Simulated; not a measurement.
Below is a relaxed structure of CoSi6Ru5. The cell was found from a structure generator's guess, not taken from experiment.

These are results of DFT PBE, scalar-relativistic, plane waves, PAW, not measurements. Cutoff 420 eV, Γ-centred mesh, Gaussian smearing, collinear spin.

```yaml
crystal:
  lattice:
    - [4.13622, 0.00000, 0.00000]
    - [0.00000, 4.13622, 0.00000]
    - [0.00000, 0.00000, 8.72503]
  atoms:
    - { symbol: Co, position: [0.50000, 0.50000, 0.00000] }
    - { symbol: Si, position: [0.00000, 0.50000, 0.83729] }
    - { symbol: Si, position: [0.00000, 0.50000, 0.16271] }
    - { symbol: Si, position: [0.00000, 0.50000, 0.50000] }
    - { symbol: Si, position: [0.50000, 0.00000, 0.83729] }
    - { symbol: Si, position: [0.50000, 0.00000, 0.16271] }
    - { symbol: Si, position: [0.50000, 0.00000, 0.50000] }
    - { symbol: Ru, position: [0.00000, 0.00000, 0.66864] }
    - { symbol: Ru, position: [0.00000, 0.00000, 0.33136] }
    - { symbol: Ru, position: [0.50000, 0.50000, 0.66984] }
    - { symbol: Ru, position: [0.50000, 0.50000, 0.33016] }
    - { symbol: Ru, position: [0.00000, 0.00000, 0.00000] }
```

The zero of energy is the elements' standard structures at the same level; no fitted shifts are applied.

Q: Find its symmetry and describe it.

A: P4/mmm (No. 123). Conventional cell: a = 4.136 Å, c = 8.725 Å. Around Co lie 8 Si at 2.51 Å and 6 Ru at 2.88–2.92 Å; around Si on a site of symmetry 2mm lie 2 Co at 2.51 Å, 6 Ru at 2.51–2.54 Å and 6 Si at 2.84–2.94 Å; around Si on a site of symmetry mmm lie 8 Ru at 2.54 Å and 6 Si at 2.92–2.94 Å; around Ru on a site of symmetry 4mm lie 8 Si at 2.54 Å and 6 Ru at 2.89–2.94 Å; 2 more sites not described.

Q: What is its formation energy per atom?

A: −0.55 eV/atom. It lies below the elements, which doesn't yet make it stable against other compounds or structures.

Q: Is it a metal?

A: Yes, bands cross the Fermi level on the 10×10×6 mesh.

Q: Which magnetic moments does it keep?

A: 0.06 μB per atom net, the space between the atoms included; by site: Co 0.6; Ru 0.2 μB.

The last run used collinear spin, a 10×10×6 mesh (in the run's order of axes) for its 12-atom cell and Gaussian smearing of 0.10 eV. Another magnetic order may lie lower. A structure relaxed within its symmetry needn't be a true minimum.

Wall-clock times with 12 atoms in the input, where recorded: PBE single point, 23 s; PBE cell relaxation (2 runs), 89 s to 8.3 min each. They ran on 4 threads of Intel Xeon at 2.5 GHz (Skylake/Cascade Lake). Launch command: `dft run input.yaml --threads 4 --pin off --max-ram 8192MiB --backend cpu --events-out ev --progress --plain --runs-dir out`. The times give a sense of scale, and aren't a controlled comparison. The hosts were shared with other jobs. The program was a development build.
